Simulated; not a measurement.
# ThAs (WC type): equation of state and elastic constants

One table from this session's results is given with a row withheld; the runs are named, their logs left out.

Program: an electronic-structure code. Level of theory: DFT PBEsol, scalar-relativistic, plane waves, PAW. These are calculated values, not measurements.

3 further runs of the same task are left out: 1 that didn't finish, 2 set aside as unsound or not needed.

**The starting structure**

It takes space group P-6m2 (No. 187, hexagonal). Conventional cell: a = 3.984 Å, b = 3.984 Å, c = 3.853 Å, α = 90.00°, β = 90.00°, γ = 120.00°. Th (site symmetry -6m2) is surrounded by 6 As at 3.00 Å. As (site symmetry -6m2) has 6 Th at 3.00 Å as nearest neighbours.

Coordinates:

```xyz
2
Lattice="3.9841 0.0000 0.0000 -1.9921 3.4503 0.0000 0.0000 0.0000 3.8528" Properties=species:S:1:pos:R:3 pbc="T T T"
Th    0.0000    0.0000    0.0000
As    1.9921    1.1501    1.9264
```

This cell comes from an earlier session at PBEsol: 26.482 Å³/atom at 0.00 GPa, on a 10×10×8 mesh.

Volume factors to run: 0.980, 1.020, 0.960, 1.040.

Set-up of the first run:

input.yaml

```yaml
crystal:
  lattice:
    - [3.9573726626, 0.0, 0.0]
    - [-1.9786863313, 3.427185258, 0.0]
    - [0.0, 0.0, 3.8269762403]
  atoms:
    - { symbol: Th, position: [0.0, 0.0, 0.0] }
    - { symbol: As, position: [0.6666666667, 0.3333333333, 0.5] }
basis:
  ecutwfc: 420
  ecutrho_ratio: 4
kpoints:
  mp_grid: { grid: [10, 10, 8] }
hamiltonian:
  xc: pbesol
scf:
  occupations: { method: gaussian, width: 0.05 }
output:
  forces: true
  stress: true
  eigenvalues: true
relax:
  f_tol: 0.01
  max_steps: 40
  cell: { stress_tol: 0.1, fix: [volume] }
```

Run with:

```
> dft run input.yaml --threads 4 --pin off --max-ram 4096MiB --backend cpu --events-out ev --progress --plain --runs-dir out
```

Among the steps run: Volume × 0.980; Volume × 1.020; Scaling the volume by 0.960; Volume × 1.040.

One of the session's tables, all rows but one given; the rest of the session is left out.

It belongs to the step «The fit». 

| volume (Å³/atom) | energy (meV/atom) | pressure (GPa) |
| --- | --- | --- |
| 25.422 | 13.04 | 4.09 |
| 25.952 | 3.16 | 1.95 |
| 26.482 | 0.00 | 0.00 |
| 27.011 | ? | ? |
| 27.541 | 11.51 | -3.37 |

**Question.** Estimate the row for volume (Å³/atom) = 27.011.

Worked estimate for «energy (meV/atom)». A straight line through the neighbours (26.482, 0.00) and (27.541, 11.51) gives 0.00 + (11.51 − 0.00) × (27.011 − 26.482) / (27.541 − 26.482) = 5.75; a parabola fitted to 3 rows on both sides gives 2.78.

The run gave: energy (meV/atom): 2.97; pressure (GPa): -1.76. In «energy (meV/atom)» the line misses by +2.78 and the parabola by -0.19.

Wall times with 2 atoms in the input, where recorded: PBEsol fixed-volume relaxation (4 runs), 8.2 to 9.2 s each; PBEsol single point, 9.6 s; PBEsol elastic-constant run, 78 s. They ran on 4 threads of Arm Neoverse V1. Each time covers all that its run computed. The hosts were shared, so the times are rough. The program was a development build.
